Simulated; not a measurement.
Gap and volume across the zincblende alloy of CdTe and CdSe

Calculated with an electronic-structure code (density functional theory, PAW, plane waves); no spin–orbit coupling unless a column names it. Quasirandom supercells of 64 atoms; x is the share of CdSe. The table shows one arrangement for each x. Volume and atoms (shape held) relaxed with PBEsol at the single k point (¼, ¼, ¼) without its symmetry partners; gaps are single points at Γ of the supercell, onto which other points of the small cell's zone fold.

| x | volume per atom (Å³) | HSE06 gap (eV) |
| --- | --- | --- |
| 0.062 | 33.76 | 1.58 |
| 0.594 | 30.47 | 1.39 |
| 0.625 | 30.26 | 1.41 |
| 0.812 | 29.18 | 1.43 |
| 0.938 | 28.47 | 1.50 |

Question: Estimate the HSE06 gap and the volume of a cell at x = 0.188.

Answer: A line between the neighbours at x = 0.062 and 0.594 gives 1.54 eV. A straight line through the volumes, 34.10 − 6.06·x, gives 32.96 Å³. The run gave 1.48 eV and 32.96 Å³ per atom.

The volume shrinks almost linearly as the smaller Se replaces Te, but the gap bows downward: it falls from 1.58 eV at the Te-rich end to 1.39 eV at x = 0.594, then rises to 1.50 eV. This curvature is why interpolation overestimates the gap at x = 0.188 while the volume estimate holds. The bowing probably reflects the band offset between the compounds: Te p states keep the valence band edge high, while Se lowers the Cd s-like conduction band edge. Unequal Cd–Te and Cd–Se bond lengths add local strain, which can increase the bowing.

The Te-rich cell has a wider gap than the Se-rich one, whereas pure CdSe is known to have the wider gap of the two compounds. Residual Te may lower the Se-rich gap, but the missing spin–orbit coupling is a likely cause too, since it would raise the valence band edge more where Te dominates. The unsampled stretch between x = 0.188 and 0.594 leaves the position of the minimum open.

Timing: 19 of the runs behind this (inputs of 64 atoms) took 4.9 s to 12 min of wall time each (median 8.7 s), on one NVIDIA GB200 or GB300 GPU, with 8 to 32 threads of Arm Neoverse V2. Among them: PBE single point, 4.9 s on one NVIDIA GB300 GPU, with 32 threads; HSE06 single point (7 runs), 54 to 89 s each on one NVIDIA GB200 or GB300 GPU, with 8 to 32 threads. The times give a sense of scale, and aren't a controlled comparison. The hosts were shared, so the times are rough. The program was a development build.
